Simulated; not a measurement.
Theory: DFT PBE, scalar-relativistic, plane waves, PAW. All cells share a 420 eV cutoff and Γ-centred k meshes spaced at most about 0.3 Å⁻¹ (about 0.25 or finer for metals, 2π included). No spin polarisation.

Temperature and zero-point effects are left out.

Compare these two cells of Zr₃TiC₄, each relaxed at this level.

1.

```
CELL_PARAMETERS angstrom
3.26885 -4.62152 0.00000
3.26885 4.62152 0.00000
0.00000 0.00000 3.27557
ATOMIC_POSITIONS crystal
Zr 0.00000 0.00000 0.00000
Zr 0.00000 0.50000 0.50000
Zr 0.50000 0.00000 0.50000
Ti 0.50000 0.50000 0.00000
C 0.25482 0.74518 0.00000
C 0.74518 0.25482 0.00000
C 0.25966 0.25966 0.50000
C 0.74034 0.74034 0.50000
```

2.

```
CELL_PARAMETERS angstrom
4.63134 0.00000 0.00000
0.00000 4.63134 0.00000
0.00000 0.00000 4.63134
ATOMIC_POSITIONS crystal
Zr 0.50000 0.00000 0.50000
Zr 0.00000 0.50000 0.50000
Zr 0.50000 0.50000 0.00000
Ti 0.00000 0.00000 0.00000
C 0.50000 0.50000 0.50000
C 0.00000 0.50000 0.00000
C 0.50000 0.00000 0.00000
C 0.00000 0.00000 0.50000
```

Problem. Which placement of the atoms is lower in energy, and by how much?

Solution. Cell 1 is lower, by 13 meV/atom. The two share one framework of sites and differ in which element sits where. Cell 1 has Zr and Ti ordered on rock salt sites, space group Cmmm (No. 65), 12.4 Å³/atom and no gap on its mesh; cell 2 has Zr and Ti ordered on rock salt sites, space group Pm-3m (No. 221), 12.4 Å³/atom and no gap. Counting C atoms around Ti and Zr (those within 1.25 times the shortest such distance or 1.15 times the sum of covalent radii, 1.27 where that leaves under three), cell 1 and cell 2 both have Zr 6, Ti 6. In cell 1, Zr on a site of symmetry mmm is surrounded by 6 C at 2.36 Å, 2 Ti at 3.27 Å and 10 Zr at 3.27–3.28 Å; Ti has 6 C at 2.27 Å, 10 Zr at 3.27 Å and 2 Ti at 3.28 Å; C on a site of symmetry m2m has 1 Ti at 2.27 Å and 5 Zr at 2.31–2.36 Å; 2 more sites not described. In cell 2, Zr is surrounded by 6 C at 2.32 Å, 4 Ti at 3.27 Å and 8 Zr at 3.27 Å; Ti is surrounded by 6 C at 2.32 Å and 12 Zr at 3.27 Å; around C on a site of symmetry m-3m lie 6 Zr at 2.32 Å; 1 more site not described. Both come from invented guesses. Shaken at random and relaxed again, cell 1 came back.

The k mesh leaves some 4 meV/atom of noise in the energy of each metallic cell. Cells without such a test can be saddle points.
